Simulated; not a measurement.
## Structures of ZnBiH3: which is lowest?

Plane-wave DFT with scalar-relativistic PAW potentials, cutoff 420 eV, Γ-centred meshes chosen by cell and gap, Gaussian smearing with energies taken to zero width. Every cell was relaxed (cell and atoms) in a run of its own, within the symmetry of its start. Functional: PBE.

Relaxed structures (starts from databases or built by putting these elements on another compound's sites):
A. R-3c, 10 atoms in the computed cell, a = 5.915 Å, c = 11.886 Å; sites (symmetry × multiplicity) Zn -3. × 6, Bi 32 × 6, H .2 × 18; start: built
B. Pm-3m, 5 atoms in the computed cell, a = 4.279 Å; sites (symmetry × multiplicity) Zn m-3m × 1, Bi m-3m × 1, H 4/mm.m × 3; start: built

Problem. Rank them by energy. Could pressure change the order?

Solution.
| structure | group | E − E(lowest) (meV/atom) | V (Å³/atom) | gap on mesh (eV) |
| --- | --- | --- | --- | --- |
| A | R-3c | 0.0 | 12.00 | 0.00 |
| B | Pm-3m | 59 | 15.67 | 0.00 |

A is lowest, 59 meV/atom under B. The lowest is also the densest of these, so pressure wouldn't bring one of the others in at first order. Other structures may lie lower than all of these, and vibrations aren't counted.

Spin-orbit coupling is left out, which matters for the bands of heavy elements. For Tl, Pb and Bi spin-orbit coupling shifts energies too.

Run times: of two timed runs behind this (PBE cell relaxation; inputs of 5 to 10 atoms), the shorter took 18 s of wall time and the longer 5.7 min, on one thread of Arm Neoverse V1. Launch command: `dft run input.yaml --threads 1 --pin off --max-ram 2560MiB --backend cpu --events-out ev --progress --plain --runs-dir out`. The hosts were shared with other jobs. The program was a development build.
